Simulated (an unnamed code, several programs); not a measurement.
In2AsN as one 4-atom ordering (R3m) on the zincblende lattice, relaxed with r2SCAN in the unnamed code (plane waves, PAW): space group R3m (No. 160), trigonal; conventional cell a = 3.886 Å, c = 19.727 Å, 21.50 Å³ an atom. N is surrounded by 4 In at 2.16–2.31 Å; As is surrounded by 4 In at 2.55–2.65 Å; In is surrounded by 3 N at 2.31 Å and 1 As at 2.65 Å; In is surrounded by 1 N at 2.16 Å and 3 As at 2.55 Å. The cell was then scaled with its shape and fractional coordinates held, which makes it stiffer than a relaxed compression. The structure was generated, not taken from experiment, and needn't be the ground state; spin polarisation is off.

```
V (Å³/atom)  E (meV/atom)
     20.213         23.03
     20.858          5.45
     21.503          0.00
     22.793         18.18
```

Task: Pass a cubic E = c₀ + c₁u + c₂u² + c₃u³, with u = V − 21.342 Å³, through these points.

Result: c₀ = 0.32, c₁ = -4.066, c₂ = 12.930, c₃ = -1.1351 (meV and Å³).

Task: Where is the minimum, and what bulk modulus follows?

Result: dE/du = 0 at u = +0.161, so V₀ = 21.50 Å³. B = V₀ d²E/dV² = 21.50 × (2c₂ + 6c₃u) = 21.50 × 24.767 = 533 meV/Å³, and 1 meV/Å³ is 0.16022 GPa: 85 GPa. A third-order Birch-Murnaghan fit to all five points gives 21.51 Å³ and 84 GPa.

Task: Predict the energy and the pressure at the withheld volume, 22.148 Å³.

Result: With u = +0.806: E ≈ 4.85 meV and P = −dE/dV ≈ -2.33 GPa. The run gives 4.78 meV and, from its stress, -2.32 GPa.

Time and hardware: 5 of the runs behind this (r2SCAN single point; inputs of 4 atoms) needed 10 to 12 s of wall time each (median 11 s), on 2 threads of Arm Neoverse V1. Launch command: `dft run input.yaml --threads 2 --pin off --max-ram 2764MiB --backend cpu --events-out ev --progress --plain --runs-dir out`. The hosts were shared with other jobs. The unnamed code was a development build.
